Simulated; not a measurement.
# Settings compared: BiPt

Launch command:

```bash
dft run input.yaml --threads 1 --pin off --max-ram 2560MiB --backend cpu --events-out ev --progress --plain --runs-dir out
```

Input:

```yaml
crystal:
  lattice:
    - [4.180844, 0.0, 0.0]
    - [-2.090422, 3.620719, 0.0]
    - [0.0, 0.0, 5.783126]
  atoms:
    - { symbol: Pt, position: [0.0, 0.0, 0.0] }
    - { symbol: Pt, position: [0.0, 0.0, 0.5] }
    - { symbol: Bi, position: [0.33333, 0.66667, 0.25] }
    - { symbol: Bi, position: [0.66666, 0.33333, 0.75] }
  symmetry: { tolerance: 0.0003 }
kpoints:
  mp_grid: { grid: [5, 5, 3], shift: [0, 0, 0] }
magnetization:
  spin_polarized: false
scf:
  occupations: { method: fermi_dirac }
hamiltonian:
  pseudopotentials: { kind: paw }
  xc: pbe
basis:
  ecutwfc: 420
output:
  forces: true
  stress: true
  eigenvalues: true
```

Origin of the cell: a known structure type with other elements, at an estimated volume, so it need not be a known compound.

The smearing width isn't typed, so it takes its default of 0.1 eV.

Output of this run (shortened):

```
Warning: the atoms were moved onto the symmetric positions of the space group found under crystal.symmetry.tolerance 3.0e-4 (fractional; no operation is sought that the atoms, as they stand i […]
Pseudopotentials: kind: paw
Pseudopotential: Pt, paw, valence charge 18, recommended cutoff 420 eV (normal), Pt.paw
Pseudopotential: Bi, paw, valence charge 15, recommended cutoff 420 eV (normal), Bi.paw
Functional definition: PBE
  exchange = pbe_x(kappa = kappa, mu = beta*pi^2/3)
  correlation = pbe_c(beta = beta)
Crystal: 4 atoms, lattice volume = 87.543 Å³
Basis set: ecut = 420 eV, 1669 PW (Γ), exchange–correlation on 60×60×80 points (8 copies of the dense FFT grid, shifted against one another)
Bands: 40, of which v1, the nominal top of the filled ones, is band 33 counted from 1 (32 counted from 0)
Symmetry: 24 space group operations
Space group: P63/mmc (ITA 194), of the structure as read, at distance tolerance 1.3e-3 Å
[… 5 lines left out …]
Initial density: superposition of atomic densities (neutral atoms: chi_scale 0, normalization atom), corrected by the library's trained network
Functional: x = pbe(κ = 0.804, μ = 0.219515), c = pbe(β = 0.066725)
SCF iter   1: F=—  HF=-49839.887775 eV  Δρ=3.50e-3  dr2=7.35e-3  defer=2
SCF iter   2: F=—  HF=-49839.888680 eV  Δρ=1.49e-3  dr2=1.58e-3  defer=3
SCF iter   3: F=—  HF=-49839.888303 eV  Δρ=2.09e-4  dr2=2.32e-5  defer=3
SCF iter   4: F=—  HF=-49839.888252 eV  Δρ=3.69e-5  dr2=1.22e-6  defer=3
SCF iter   5: F=—  HF=-49839.888252 eV  Δρ=1.25e-5  dr2=1.04e-7  defer=3
SCF iter   6: F=-49839.888252 eV  HF=-49839.888252 eV  Δρ=2.27e-6  dr2=5.62e-9
SCF 1 converged in 6 iterations: F = -49839.888252 eV  dr2 = 5.62e-9
SCF converged after 6 iterations
Free energy (F): -49839.888252 eV
Harris-Foulkes:  -49839.888252 eV  (|F-HF|=1.19e-9)
Internal energy: -49839.804978 eV  (E = F + TS)
E sigma→0 (E₀):  -49839.846615 eV
Entropy (-TS):   -0.083274 eV (-20.818 meV/atom)
Fermi energy:    16.556821 eV
--- Per-component energies (eV) ---
  E_band       = -527.302897
  E_kinetic    = 1890.618799
  E_local      = -6700.173053  (includes V_loc(G=0)·N_el)
  E_nonlocal   = 1524.073564
  E_hartree    = 2406.007090
  E_xc         = -828.605042
  E_vxc        = -897.797125  (∫ρ·V_xc dr)
  E_paw        = -40239.036480  (= ΣΔE_a)
  E_vpaw       = -1156.038083  (= ΣTr[D̂ρ^β])
  E_aug_tail   = -0.000483  (compensation charges beyond the density's cutoff)
  E_ewald      = -7892.689373
  E_smearing   = -0.083274  (= −TS)
  Σ components = -49839.888252   (vs F -49839.888252, Δ=0.00e0)
--- Forces (eV/Å), atoms counted from 1 ---
  atom   1  Pt    -0.000000     0.000000    -0.000000
  atom   2  Pt    -0.000000    -0.000000     0.000000
  atom   3  Bi     0.000000     0.000000     0.000000
  atom   4  Bi    -0.000000    -0.000000     0.000000
  max |Σ_I F_I| component: 6.94e-18 eV/Å
--- Stress (GPa, compression-positive) ---
       12.646646      -0.000000       0.000000
       -0.000000      12.646646       0.000000
        0.000000       0.000000       3.661408
  P = ⅓ Tr σ = 9.6516 GPa (96.516 kbar)
```

The same input was run again with these changes:

1. `scf.n_extra_bands` default → 8; `accuracy` default → medium
2. `scf.lower_state_search` default → light; `kpoints.mp_grid.shift` [0, 0, 0] → [0.5, 0.5, 0.5]
3. `scf.occupations.method` fermi_dirac → cold; `scf.occupations.width` default → 0.15
4. `scf.lower_state_search` default → standard; `basis.ecutwfc` 420 → "51.4 Ry"

```json
{"run": "base", "end": "converged", "SCF iterations": "6", "P (GPa)": "9.65", "max force component (eV/Å)": "0.000", "moment (μB)": "–", "ΔE(σ→0) (meV/atom)": "0"}
{"run": "1", "end": "converged", "SCF iterations": "6", "P (GPa)": "9.65", "max force component (eV/Å)": "0.000", "moment (μB)": "–", "ΔE(σ→0) (meV/atom)": "0.00"}
{"run": "2", "end": "converged", "SCF iterations": "6", "P (GPa)": "9.91", "max force component (eV/Å)": "0.010", "moment (μB)": "–", "ΔE(σ→0) (meV/atom)": "10.81"}
{"run": "3", "end": "converged", "SCF iterations": "6", "P (GPa)": "9.29", "max force component (eV/Å)": "0.000", "moment (μB)": "–", "ΔE(σ→0) (meV/atom)": "0.75"}
{"run": "4", "end": "converged", "SCF iterations": "6", "P (GPa)": "9.64", "max force component (eV/Å)": "0.000", "moment (μB)": "–", "ΔE(σ→0) (meV/atom)": "-2.01"}
```

Energies are compared only where functional, datasets, charge and starting cell are the same.

Caveats of the base run: no moments, though an odd count or open d shells may carry them; no spin-orbit coupling, though heavy elements are present; the k mesh is coarse if the cell is a metal.

Run 2: the k mesh keeps only part of the crystal's symmetry.

Time of the base run: 1.1 s on 1 thread of Intel(R) Xeon(R) 6975P-C (Granite Rapids), on a shared host, peak memory 0.41 GiB, from the program's own first density.
